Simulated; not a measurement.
ZnS: from a guess to a relaxed structure

These are results of DFT PBE+D3(BJ), scalar-relativistic, plane waves, PAW, not measurements. Cutoff 420 eV, Gaussian smearing, Γ-centred meshes. In-plane cell and atoms relax first on a coarse mesh and then on a converged one. The steps can't lower the symmetry of their start. No spin polarisation.

The guess for ZnS was made by a generator: sheets of the ZnAs type as a bilayer (elements of the layers in order: ZnS (ZnAs type), ZnS (ZnAs type)). A sheet's type names the database crystal that the layer was cut from. Its size is a rough estimate.

The sheet is periodic along a and b; c holds vacuum.

```cif
data_structure
_symmetry_space_group_name_H-M 'P 1'
_symmetry_Int_Tables_number 1
_cell_length_a 3.9843
_cell_length_b 3.9843
_cell_length_c 18.0000
_cell_angle_alpha 90.000
_cell_angle_beta 90.000
_cell_angle_gamma 120.000
_cell_volume 247.46
loop_
_atom_site_label
_atom_site_type_symbol
_atom_site_fract_x
_atom_site_fract_y
_atom_site_fract_z
_atom_site_occupancy
Zn1 Zn 0.33333 0.66667 0.39500 1
Zn2 Zn 0.33333 0.66667 0.60500 1
S1 S 0.00000 0.00000 0.39500 1
S2 S 0.00000 0.00000 0.60500 1
```

Formation energies are uncorrected and refer to the elements' standard structures at the same level.

Question: Describe the relaxed structure.

Answer: The symmetry stays p-6m2 (No. 78). The area per atom shrinks by 6.0 %, from 3.4 to 3.2 Å². The shortest distance goes from 2.30 Å (Zn–S) to 2.23 Å (Zn–S). The energy falls by about 0.04 eV/atom (the start's value is from the coarse mesh). The program sets the height of the box itself, so the height of the cell differs between start and end. In-plane cell: a = 3.864 Å, b = 3.864 Å, γ = 120.0°, thickness 4.11 Å between the outermost nuclei. Zn at height 0.04 Å has 3 S at 2.23 Å; S at height 0.00 Å has 3 Zn at 2.23 Å.

```cif
data_structure
_symmetry_space_group_name_H-M 'P 1'
_symmetry_Int_Tables_number 1
_cell_length_a 3.8637
_cell_length_b 3.8637
_cell_length_c 31.3600
_cell_angle_alpha 90.000
_cell_angle_beta 90.000
_cell_angle_gamma 120.000
_cell_volume 405.43
loop_
_atom_site_label
_atom_site_type_symbol
_atom_site_fract_x
_atom_site_fract_y
_atom_site_fract_z
_atom_site_occupancy
Zn1 Zn 0.33333 0.66667 0.22279 1
Zn2 Zn 0.33333 0.66667 0.35119 1
S1 S 0.00000 0.00000 0.22153 1
S2 S 0.00000 0.00000 0.35245 1
```

Question: How does it come out in energy, and is it a metal?

Answer: The formation energy is −0.448 eV/atom. The gap on the 12×12×1 mesh of the 4-atom cell is 2.24 eV.

Whether it is stable depends on the other phases of the system, which aren't compared here.

The last run used Gaussian smearing of 0.02 eV. Kohn–Sham gaps at this level usually fall short of measured ones. Symmetry constrained the relaxation, so the result can be a saddle point. In all, the 3 runs took 2.1 min on 1 thread of Intel(R) Xeon(R) Processor @ 2.70GHz (shared host).
